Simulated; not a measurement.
Computed with DFT PBE, scalar-relativistic, plane waves, PAW. All cells share a 420 eV cutoff and Γ-centred k meshes spaced about 0.3 Å⁻¹ or finer (0.25 for metals, 2π included). No spin polarisation.

A search over trial structures of LiTaBe2N3 gave this relaxed cell.

```yaml
crystal:
  lattice:
    - [5.75704, -1.44563, 0.00000]
    - [5.75704, 1.44563, 0.00000]
    - [-0.07559, 0.00000, 4.27891]
  atoms:
    - { symbol: Li, position: [0.34000, 0.34000, 0.27462] }
    - { symbol: Ta, position: [0.72153, 0.72153, 0.75173] }
    - { symbol: Be, position: [0.49214, 0.49214, 0.81195] }
    - { symbol: Be, position: [0.13551, 0.13551, 0.19623] }
    - { symbol: N, position: [0.06891, 0.06891, 0.84851] }
    - { symbol: N, position: [0.70238, 0.70238, 0.27743] }
    - { symbol: N, position: [0.35202, 0.35202, 0.77703] }
```

Problem. Is it a true minimum?

Solution. As far as tested, yes. The phonons at Γ show no imaginary mode. (Phonon run: 12×12×8 k mesh, Gaussian smearing of 0.10 eV.) After random moves of the atoms it relaxes back. Other q points weren't tested. The optical modes at Γ run from 215 to 934 cm⁻¹. Li has 4 N at 2.14–2.15 Å, 1 Be at 2.37 Å, 1 Be at 2.67 Å, 1 Be at 2.87 Å, 4 Ta at 2.87–2.97 Å and 2 Li at 2.89 Å; Ta is surrounded by 3 N at 2.04–2.09 Å, 3 N at 2.26–2.32 Å, 3 Be at 2.60–2.66 Å, 4 Li at 2.87–2.97 Å, 2 Ta at 2.89 Å and 2 Be at 2.94 Å; Be on its first site is surrounded by 3 N at 1.62–1.70 Å, 1 Ta at 2.66 Å and 1 Li at 2.67 Å; N on its first site is surrounded by 3 Be at 1.66–1.70 Å and 2 Ta at 2.32 Å; 3 more sites not described.

These runs have no spin–orbit coupling, which can matter for Ta. Phonons of metals hang on the k mesh and the smearing.

Wall-clock times, where recorded: PBE cell relaxation (7 atoms), 6.1 min on one thread; PBE phonon run, 7.3 min on 3 threads. They ran on Arm Neoverse V1. Launch command of the longer: `dft run input.yaml --threads 3 --pin off --max-ram 7680MiB --backend cpu --events-out ev --progress --plain --runs-dir out`. This isn't a like-for-like benchmark. The hosts were shared, so the times are rough. The program was a development build.
